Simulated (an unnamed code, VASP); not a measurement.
# ZrSe2: VASP beside the unnamed code

File INCAR:

```
PREC = Accurate
ENCUT = 520
EDIFF = 1E-6
ISMEAR = 0
SIGMA = 0.04
LREAL = False
LASPH = True
NELM = 100
ALGO = Fast
ISIF = 2
LWAVE = False
LCHARG = False
LDIPOL = True
IDIPOL = 3
DIPOL = 0.5 0.5 0.335
GGA = PE
IVDW = 12
NBANDS = 19
```

KPOINTS

```
regular mesh
0
Gamma
  12 12 1
```

POSCAR

```
ZrSe2
1.0
    3.8141026579      0.0000000000      0.0000000000
   -1.9070513289      3.3031097944      0.0000000000
    0.0000000000      0.0000000000     26.5600000000
Se Zr
2 1
Direct
    0.3333333333      0.6666666667      0.2755657072
    0.6666666667      0.3333333333      0.3934050737
    0.0000000000      0.0000000000      0.3346003782
```

Input for the unnamed code:

```yaml
crystal:
  lattice:
    - [3.8141026579, 0.0, 0.0]
    - [-1.9070513289, 3.3031097944, 0.0]
    - [0.0, 0.0, 26.56]
  atoms:
    - { symbol: Se, position: [0.3333333333, 0.6666666667, 0.2755657072] }
    - { symbol: Zr, position: [0.0, 0.0, 0.3346003782] }
    - { symbol: Se, position: [0.6666666667, 0.3333333333, 0.3934050737] }
basis:
  ecutwfc: 420
kpoints:
  mp_grid: { grid: [12, 12, 1] }
hamiltonian:
  xc: pbe
  dispersion: d3bj
  pseudopotentials: { kind: paw, paw: { folder: soft_1 } }
scf:
  occupations: { method: gaussian, width: 0.04 }
  n_extra_bands: 7
  max_iter: 160
output:
  forces: true
  eigenvalues: true
efield:
  axis: 3
  dipole_correction: true
```

Alike in both runs: task single point; functional PBE; dispersion D3(BJ); k mesh 12 × 12 × 1; occupations gaussian, width 0.04 eV; no spin polarisation.

```csv
,VASP,unnamed code
version,VASP 6.6.1,unnamed code
potentials or method,"VASP PAW PBE potentials, release 64 (Se, Zr_sv)","scalar-relativistic, plane waves, PAW"
plane-wave cutoff (eV),520,420
valence electrons in the cell,24,44
```

```csv
,VASP,unnamed code,unnamed code less VASP
gap on the k mesh at the Fermi level (eV),0.58,0.58,+0.001
least direct gap on the mesh (eV),1.14,1.14,+0.002
rms of the force components (eV/Å),0.024,0.019,-0.0051
```

The two sets of potentials don't hold the same shells in valence.

As with any semilocal functional, this PBE gap is likely too small.

How long it took:

|  | VASP | unnamed code |
| --- | --- | --- |
| wall time | not given | 9.1 s |
| run on | 1 core | 2 threads |
| processor | Intel Xeon Platinum 8488C (Sapphire Rapids) | Intel Xeon Platinum 8259CL (Skylake/Cascade Lake) |
| launch command | `mpirun -np 1 vasp_std > vasp.out` | `dft run input.yaml --threads 2 --pin off --max-ram 5120MiB --backend cpu --events-out ev --progress --plain --runs-dir out` |

Each run was timed once on a host shared with other jobs, which can slow it. A run may also have computed things that aren't shown. The unnamed code was a development build.
